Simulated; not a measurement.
# B: changes ranked by their effect on the pressure

```
CELL_PARAMETERS angstrom
-1.15380 1.15380 1.15380
1.15380 -1.15380 1.15380
1.15380 1.15380 -1.15380
ATOMIC_POSITIONS crystal
B 0.00000 0.00000 0.00000
```

The cell was built from the bcc type and relaxed in the same program, and has space group Im-3m; it needn't be a known or the stable phase.

All numbers below come from DFT, PBE, all-electron LAPW, scalar-relativistic.

Settings: a Γ-centred 18×18×18 k mesh, Fermi–Dirac smearing of 0.08 eV, basis error target 0.25 meV/atom, no spin polarisation.

In this reference run the pressure is -0.1 GPa (positive in compression). Each change below is made alone, on the same k mesh, with fractional coordinates held unless an atom is moved; x, y and z are the Cartesian axes.

Question: One change shifts the pressure by 0.0 GPa. Which?
A. functional r2scan
B. volume scaled by 1.02
C. no relativity
D. functional pbesol
E. functional lda
F. volume scaled by 0.98

Answer: C. The others give: volume scaled by 0.98, +4.9 GPa; volume scaled by 1.02, -4.3 GPa; functional r2scan, -3.9 GPa; functional pbesol, -3.0 GPa; functional lda, -8.3 GPa.

Run times: 7 timed runs behind this needed 4.1 to 6.4 s of wall time each (median 5 s), on one thread of AMD EPYC 7R43 (Zen 3) or Arm Neoverse V1. Launch command: `dft run input.yaml --threads 1 --pin off --max-ram 2048MiB --backend cpu --events-out ev --progress --plain --runs-dir out`. The hosts were shared, and the program was a development build.
